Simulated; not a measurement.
A trial form of MgNb2O5

Level of theory: DFT PBE, scalar-relativistic, plane waves, PAW. Cutoff 420 eV, Gaussian smearing, Γ-centred meshes. Cell and atoms relax first on a coarse mesh, the cell is then made exact in the group found at 0.06 to 0.08 Å, and last on a converged mesh; the steps can't lower the symmetry of their start. No spin polarisation.

The guess for MgNb2O5 was proposed by analogy with related compounds (Cmcm, No. 63). Its size is a guess.

```xyz
16
Lattice="1.8900 -4.8750 0.0000 1.8900 4.8750 0.0000 0.0000 0.0000 9.9000" Properties=species:S:1:pos:R:3 pbc="T T T"
Mg    1.8900    3.0225    2.4750
Mg    1.8900   -3.0225    7.4250
Nb    1.8900   -3.5587    0.6435
Nb    1.8900   -3.5587    4.3065
Nb    1.8900    3.5587    5.5935
Nb    1.8900    3.5587    9.2565
O     1.8900    4.4070    1.1385
O     1.8900    4.4070    3.8115
O     1.8900    1.8330    4.2372
O     1.8900    1.8330    0.7128
O     1.8900   -4.4070    6.0885
O     1.8900   -4.4070    8.7615
O     1.8900   -1.8330    9.1872
O     1.8900   -1.8330    5.6628
O     1.8900    2.5838    7.4250
O     1.8900   -2.5838    2.4750
```

Energies over the elements count from the elements' standard structures at the same level (O₂ as a molecule), with no fitted energy shifts.

Task: Which structure results?

Result: The symmetry stays Cmcm (No. 63). The volume per atom grows by 9.9 %, from 11.4 to 12.5 Å³. The shortest distance goes from 1.85 Å (Nb–O) to 1.99 Å (Nb–O). The end is written in a standard setting, so origin, axes and order of atoms can differ from the start's. Conventional cell: a = 4.085 Å, b = 9.548 Å, c = 10.281 Å. Around Mg lie 2 O at 2.00 Å, 4 O at 2.16–2.17 Å and 6 Nb at 3.19 Å; Nb is surrounded by 6 O at 1.99–2.17 Å, 2 Nb at 2.98 Å, 3 Mg at 3.19 Å and 1 Nb at 3.19 Å; O on a site of symmetry m is surrounded by 2 Nb at 1.99–2.02 Å and 1 Mg at 2.00 Å; O on a second site of symmetry m is surrounded by 3 Nb at 2.06–2.17 Å and 1 Mg at 2.17 Å; O on a site of symmetry m2m has 2 Nb at 2.11 Å and 2 Mg at 2.16 Å.

```xyz
16
Lattice="2.0427 -4.7741 0.0000 2.0427 4.7741 0.0000 0.0000 0.0000 10.2812" Properties=species:S:1:pos:R:3 pbc="T T T"
Mg    2.0427    2.9275    7.7109
Mg    2.0427   -2.9275    2.5703
Nb    2.0427   -3.2943    5.7341
Nb    2.0427   -3.2943    9.6876
Nb    2.0427    3.2943    0.5935
Nb    2.0427    3.2943    4.5470
O     2.0427    4.3016    6.2594
O     2.0427    4.3016    9.1623
O     2.0427    1.6444    9.4581
O     2.0427    1.6444    5.9637
O     2.0427   -4.3016    1.1189
O     2.0427   -4.3016    4.0217
O     2.0427   -1.6444    4.3175
O     2.0427   -1.6444    0.8231
O     2.0427    2.5536    2.5703
O     2.0427   -2.5536    7.7109
```

Task: Give its energy and gap.

Result: The formation energy is −2.52 eV/atom and the gap on the 8×8×4 mesh of the 16-atom cell is 0 eV (a metal).

It lies below the elements, which doesn't yet make it stable against other compounds or structures.

The last run used Gaussian smearing of 0.10 eV. Symmetry constrained the relaxation, so the result can be a saddle point.

Timing: 4 of the runs behind this (inputs of 16 atoms; 1 unconverged or failed) lasted 58 s to 4.1 min of wall time each, on one thread of Intel Xeon Platinum 8259CL (Skylake/Cascade Lake). For example: PBE single point, 58 s; PBE cell relaxation (2 runs), 3.4 to 4.1 min each. Launch command: `dft run input.yaml --threads 1 --pin off --max-ram 2560MiB --backend cpu --events-out ev --progress --plain --runs-dir out`. This isn't a like-for-like benchmark. The hosts were shared with other jobs. The program was a development build.
